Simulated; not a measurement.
# MnGe (P2_13): equation of state

One table from this session's results is given with a row withheld; the runs are named, their logs left out.

Method: DFT PBE, scalar-relativistic, plane waves, PAW.

Spin polarisation is switched off on purpose; where the compound carries moments, volume, stiffness and gap are then not the real material's.

## The system as given

Symmetry: P2_13, No. 198, cubic system. The conventional cell has a = 4.675 Å, b = 4.675 Å, c = 4.675 Å, α = 90.00°, β = 90.00°, γ = 90.00°. Around Ge (site symmetry 3) lie 7 Mn at 2.36 to 2.63 Å. Mn (site symmetry 3) has 7 Ge at 2.36 to 2.63 Å as nearest neighbours.

Structure file:

```cif
data_structure
_symmetry_space_group_name_H-M 'P2_13'
_symmetry_Int_Tables_number 198
_cell_length_a 4.6751
_cell_length_b 4.6751
_cell_length_c 4.6751
_cell_angle_alpha 90.000
_cell_angle_beta 90.000
_cell_angle_gamma 90.000
_cell_volume 102.18
loop_
_atom_site_label
_atom_site_type_symbol
_atom_site_symmetry_multiplicity
_atom_site_Wyckoff_symbol
_atom_site_fract_x
_atom_site_fract_y
_atom_site_fract_z
_atom_site_occupancy
Ge1 Ge 4 a 0.15663 0.15663 0.15663 1
Mn1 Mn 4 a 0.86476 0.86476 0.86476 1
```

An earlier run at PBE left this cell at 12.773 Å³/atom and -0.01 GPa (8×8×8 mesh).

Volume factors to run: 0.980, 1.020, 0.960, 1.040.

The first run:

The input, input.yaml:

```yaml
crystal:
  lattice:
    - [4.6438470667, 0.0, 0.0]
    - [0.0, 4.6436070149, 0.0]
    - [0.0, 0.0, 4.6437997883]
  atoms:
    - { symbol: Ge, position: [0.15650533, 0.1566284102, 0.1565930037] }
    - { symbol: Ge, position: [0.34349467, 0.8433715898, 0.6565930037] }
    - { symbol: Ge, position: [0.65650533, 0.3433715898, 0.8434069963] }
    - { symbol: Ge, position: [0.84349467, 0.6566284102, 0.3434069963] }
    - { symbol: Mn, position: [0.8647373431, 0.8646899095, 0.8646794688] }
    - { symbol: Mn, position: [0.6352626569, 0.1353100905, 0.3646794688] }
    - { symbol: Mn, position: [0.3647373431, 0.6353100905, 0.1353205312] }
    - { symbol: Mn, position: [0.1352626569, 0.3646899095, 0.6353205312] }
basis:
  ecutwfc: 420
  ecutrho_ratio: 4
kpoints:
  mp_grid: { grid: [8, 8, 8] }
hamiltonian:
  xc: pbe
scf:
  occupations: { method: gaussian, width: 0.05 }
output:
  forces: true
  stress: true
  eigenvalues: true
relax:
  f_tol: 0.01
  max_steps: 40
  cell: { stress_tol: 0.1, fix: [volume] }
```

On the command line:

```console
> dft run input.yaml --threads 2 --pin off --max-ram 5120MiB --backend cpu --events-out ev --progress --plain --runs-dir out
```

Steps of the session up to this table: At 0.980 of the relaxed volume; Scaling the volume by 1.020; At 0.960 of the relaxed volume; Scaling the volume by 1.040.

One table of the session follows, with a row left open; its other results are not shown here.

It belongs to the step «Energy and pressure against volume». 

| volume (Å³/atom) | energy (meV/atom) | pressure (GPa) |
| --- | --- | --- |
| 12.262 | 12.20 | 8.01 |
| 12.517 | ? | ? |
| 12.773 | 0.00 | -0.01 |
| 13.028 | 2.77 | -3.36 |
| 13.284 | 10.58 | -6.34 |

**Question.** Estimate the row for volume (Å³/atom) = 12.517.

Worked estimate for «energy (meV/atom)». A straight line through the neighbours (12.262, 12.20) and (12.773, 0.00) gives 12.20 + (0.00 − 12.20) × (12.517 − 12.262) / (12.773 − 12.262) = 6.11; a parabola fitted to 3 rows on both sides gives 3.15.

**Answer.** energy (meV/atom): 2.91; pressure (GPa): 3.77. In «energy (meV/atom)» the line misses by +3.20 and the parabola by +0.24.

To keep in mind: Warnings in the runs' records: stress scf threshold loose, structure snapped to symmetry, near symmetry operations not taken.

Time and hardware: 5 of the runs behind this (inputs of 8 atoms) took 40 s to 5 min of wall time each (median 2.7 min), on 2 threads of Arm Neoverse V2. The hosts were shared with other jobs. The program was a development build.
